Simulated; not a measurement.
MgSe built on the wurtzite prototype, relaxed with r2SCAN: it is hexagonal, P6_3mc (No. 186); a = 4.223 Å, c = 6.812 Å in the conventional setting, 26.30 Å³ an atom. Mg has 4 Se at 2.57–2.58 Å; Se has 4 Mg at 2.57–2.58 Å. It was then strained (epitaxial in the xy plane), atoms relaxed again within the symmetry left. Unstrained, HSE06 gives 3.635 eV (Γ, 6×6×4 mesh), and the band edges keep their places in every row. The normal direction was relaxed to zero stress. Stress is positive in compression. (Calculated; spin-unpolarised; the phase may be known or hypothetical.)

Axes as in this cell:
```
Mg Se
1.0
     4.22281    0.00000    0.00000
    -2.11140    3.65706    0.00000
     0.00000    0.00000    6.81216
Mg Se
2 2
Direct
  0.33333 0.66667 0.99809
  0.66667 0.33333 0.49809
  0.33333 0.66667 0.37691
  0.66667 0.33333 0.87691
```

```
strain (%)        ε  ΔE_g, HSE06 (eV)  Δσ_xx, r2SCAN (GPa)
      -4.0  -0.0400            +0.003                +3.77
     -3.06  -0.0306            +0.042                +2.81
      +2.0  +0.0200            -0.246                -1.60
```

Fit ΔE_g = a x + b x² to these rows by least squares, with x = ε.
The normal equations take Σx² = 2.936e-03, Σx³ = -8.465e-05, Σx⁴ = 3.597e-06, ΣxΔE = -6.325e-03 and Σx²ΔE = -5.427e-05, and give a = -8.05 eV, b = -204.6 eV; the largest residual is 0.013 eV.

Fit the change of σ_xx in the same way.
Δσ_xx = -84.7 x + (237) x² GPa. The slope, 85 GPa, is the biaxial modulus of the film.

Predict the withheld row at -2.5 % (x = -0.0250).
ΔE_g ≈ -8.05 × (-0.0250) + (-204.6) × (-0.0250)² = +0.073 eV, and Δσ_xx ≈ +2.27 GPa. The runs give +0.058 eV and +2.26 GPa, off by -0.015 eV and -0.01 GPa.

The runs are scalar-relativistic, without spin-orbit coupling.

Wall times with 4 atoms in the input: r2SCAN single point (5 runs), 5.1 to 42 s each; HSE06 single point (5 runs), 43 s to 7.4 min each. They ran on 2 to 4 threads of Arm Neoverse V2 (where recorded). Each time covers all that its run computed. Some hosts were shared, so the times are rough. The program was a development build.
